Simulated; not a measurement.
# K2P3: the cost of one run

Program: an electronic-structure code. Level of theory: DFT PBE, scalar-relativistic, plane waves, PAW. These are calculated values, not measurements.

## Step 1: The structure to begin with

The structure is orthorhombic, space group Fmmm (No. 69). Conventional cell: a = 8.600 Å, b = 9.354 Å, c = 14.260 Å, α = 90.00°, β = 90.00°, γ = 90.00°. K (site symmetry 222) is surrounded by 8 P at 3.43 to 3.47 Å. K (site symmetry m2m) has 10 P at 3.34 to 3.41 Å as nearest neighbours. P (site symmetry m) is surrounded by 2 P at 2.15 Å. P (site symmetry mm2) is surrounded by 2 P at 2.15 Å.

As a file:

```
CELL_PARAMETERS angstrom
0.00000 4.67711 7.13010
4.29982 0.00000 7.13010
4.29982 4.67711 0.00000
ATOMIC_POSITIONS crystal
K 0.75000 0.75000 0.75000
K 0.25000 0.25000 0.25000
K 0.27282 0.72718 0.27282
K 0.72718 0.27282 0.72718
P 0.14074 0.70845 0.85926
P 0.29155 0.85926 0.70845
P 0.85926 0.29155 0.14074
P 0.70845 0.14074 0.29155
P 0.84850 0.84850 0.15150
P 0.15150 0.15150 0.84850
```

(A quick probe on a coarse mesh, which set the mesh and smearing, is not shown.)

## Step 3: The relaxation

input.yaml reads:

```yaml
crystal:
  lattice:
    - [0.0, 4.6771070515, 7.1301036934]
    - [4.2998209042, 0.0, 7.1301036934]
    - [4.2998209042, 4.6771070515, 0.0]
  atoms:
    - { symbol: K, position: [0.75, 0.75, 0.75] }
    - { symbol: K, position: [0.25, 0.25, 0.25] }
    - { symbol: K, position: [0.27281933, 0.72718067, 0.27281933] }
    - { symbol: K, position: [0.72718067, 0.27281933, 0.72718067] }
    - { symbol: P, position: [0.14074456, 0.70845004, 0.85925544] }
    - { symbol: P, position: [0.29154996, 0.85925544, 0.70845004] }
    - { symbol: P, position: [0.85925544, 0.29154996, 0.14074456] }
    - { symbol: P, position: [0.70845004, 0.14074456, 0.29154996] }
    - { symbol: P, position: [0.84849642, 0.84849642, 0.15150358] }
    - { symbol: P, position: [0.15150358, 0.15150358, 0.84849642] }
basis:
  ecutwfc: 420
kpoints:
  mp_grid: { grid: [6, 6, 6] }
hamiltonian:
  xc: pbe
scf:
  occupations: { method: gaussian, width: 0.02 }
output:
  forces: true
  stress: true
  eigenvalues: true
relax:
  adjacent_minimum: "off"
  f_tol: 0.01
  max_steps: 80
  cell: { stress_tol: 0.05 }
```

Launch:

```bash
$ dft run input.yaml --threads 1 --pin off --max-ram 2560MiB --backend cpu --events-out ev --progress --plain --runs-dir out
```

Q: Estimate wall time and peak memory on 1 thread of Intel Xeon 6975P-C (Granite Rapids), shared host.

About 93 s, with a peak of 0.8 GiB.
